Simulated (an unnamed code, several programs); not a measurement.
AlBP2 as one 4-atom ordering (P-4m2) on the zincblende lattice, relaxed with r2SCAN in the unnamed code (plane waves, PAW): the symmetry is P-4m2 (No. 115, tetragonal); conventional cell a = 3.492 Å, c = 5.214 Å, 15.89 Å³ an atom. Around B lie 4 P at 2.06 Å; around P lie 2 B at 2.06 Å and 2 Al at 2.31 Å; around Al lie 4 P at 2.31 Å. The cell was then scaled with its shape and fractional coordinates held, which makes it stiffer than a relaxed compression. The cell comes from a prototype generator: it can be a known phase or a hypothetical one. Spin polarisation is off.

```csv
V (Å³/atom),E (meV/atom)
14.941,23.64
15.895,0.00
16.372,5.03
16.848,19.25
```

(1) Pass a cubic E = c₀ + c₁u + c₂u² + c₃u³, with u = V − 16.014 Å³, through these points.

(2) Where is the minimum, and what bulk modulus follows?

(3) Predict the energy and the pressure at the withheld volume, 15.418 Å³.

Answers

(1) c₀ = 0.31, c₁ = +5.336, c₂ = 22.760, c₃ = -2.3091 (meV and Å³).

(2) dE/du = 0 at u = -0.115, so V₀ = 15.90 Å³. B = V₀ d²E/dV² = 15.90 × (2c₂ + 6c₃u) = 15.90 × 47.116 = 749 meV/Å³, and 1 meV/Å³ is 0.16022 GPa: 120 GPa. A third-order Birch-Murnaghan fit to all five points gives 15.90 Å³ and 119 GPa.

(3) With u = -0.596: E ≈ 5.70 meV and P = −dE/dV ≈ +3.89 GPa. The run gives 5.63 meV and, from its stress, +3.87 GPa.

Cost: 5 of the runs behind this (r2SCAN single point; inputs of 4 atoms) needed 4 to 4.1 s of wall time each (median 4 s), on 2 threads of Arm Neoverse V1. Launch command: `dft run input.yaml --threads 2 --pin off --max-ram 2764MiB --backend cpu --events-out ev --progress --plain --runs-dir out`. The hosts were shared, and the unnamed code was a development build.
